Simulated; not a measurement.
## BeZn$_{3}$Se$_{4}$ (I-42m) at 2 levels of theory

One geometry, relaxed with PBE; plane waves with PAW potentials, scalar-relativistic. No spin polarisation. Gaps are the least over mesh and band path; pressure is positive in compression.

```xyz
8
Lattice="-2.7976 2.7976 5.5774 2.7976 -2.7976 5.5774 2.7976 2.7976 -5.5774" Properties=species:S:1:pos:R:3 pbc="T T T"
Be    0.0000    0.0000    0.0000
Zn    2.7976    0.0000    2.7887
Zn    0.0000    2.7976    2.7887
Zn    0.0000    0.0000    5.5774
Se    1.4946   -1.4946    6.8933
Se    1.3030    1.3030   -1.3159
Se    1.4946    1.4946    4.2616
Se   -1.4946    1.4946    6.8933
```

| level | cutoff (eV) | k mesh | gap (eV) | pressure (GPa) |
| --- | --- | --- | --- | --- |
| PBE | 420 | 8×8×8 | 1.74 | 0.0 |

**Question.** What comes out on the same cell with r2SCAN?

**Answer.**
| level | cutoff (eV) | k mesh | gap (eV) | pressure (GPa) |
| --- | --- | --- | --- | --- |
| r2SCAN | 500 | 8×8×8 | 2.32 | -1.9 |

The structure comes from a proposed guess; another structure or a mixture of phases may lie lower.

Wall-clock times with 8 atoms in the input, where recorded: PBE cell relaxation (2 runs), 32 s to 4.1 min each; PBE single point, 6.4 min; r2SCAN single point, 10 min. They ran on one thread of Intel Xeon at 2.7 GHz. Each time covers all that its run computed. The hosts were shared, and the program was a development build.
